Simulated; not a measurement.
A run of the program is set up as follows.

File input.yaml:

```yaml
crystal:
  lattice:
    - [2.73911, 0.0, 0.0]
    - [0.0, 2.73911, 0.0]
    - [0.0, 0.0, 2.96042]
  atoms:
    - { symbol: Co, position: [-0.004115, 0.007088, -0.002966], spin: 2.0 }
    - { symbol: P, position: [0.481264, 0.509081, 0.488953] }
hamiltonian:
  xc: pbe
  pseudopotentials: { kind: paw }
magnetization:
  spin_polarized: true
kpoints:
  mp_grid: { grid: [10, 10, 9] }
scf:
  occupations: { method: fermi_dirac, width: 0.05 }
output:
  forces: true
  stress: true
  eigenvalues: true
```

Potentials or basis: built-in PAW.

The run is started by

```bash
$ dft run input.yaml --threads 2 --pin off --max-ram 5632MiB --backend cpu --events-out ev --progress --plain --runs-dir out
```

Task: Predict the band gap on the k mesh.

Result: None (metal or under the smearing width).

Task: What does it give for the net moment?

Result: 0.41 μB per cell.

Forces in eV/Å, atoms in the order of the input:
```
Co  -0.025  0.004 -0.025
P    0.025 -0.004  0.025
```

Caveat: a cell with one magnetic atom can't hold antiferromagnetic order, which such compounds often take.
